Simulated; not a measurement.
A crystal relaxed with r2SCAN in a PAW code has space group Pm-3m (No. 221) and a = 2.793 Å.

| atom | site | x | y | z |
| --- | --- | --- | --- | --- |
| Na | 1a | 0.0000 | 0.0000 | 0.0000 |
| Xx | 1b | 0.5000 | 0.5000 | 0.5000 |

r2SCAN gives an indirect gap of 7.06 eV, from M to Γ; the least direct gap is 7.40 eV at Γ. HSE06 gives an indirect gap of 8.33 eV, from M to Γ; the least direct gap is 8.68 eV at Γ. Meshes: r2SCAN 10×10×10, HSE06 6×6×6. r2SCAN's ε∞ is 1.9 in all directions.

Question: Which element is Xx?
A. Br
B. F
C. Cl
D. H

Answer: B. Xx is F: NaF in the CsCl structure. Na has 8 F at 2.42 Å; F has 8 Na at 2.42 Å.

The calculation is spin-unpolarised, and the structure need not be a phase that has been made.

The meshes of the hybrids are coarse, so their gaps aren't converged to the digits shown.

Timing: 8 timed runs behind this (inputs of 2 atoms) took 3.9 to 75 s of wall time each (median 20 s), on 2 threads of Intel Xeon at 2.5 GHz (Skylake/Cascade Lake). The hosts were shared, so the times are rough. The program was a development build.
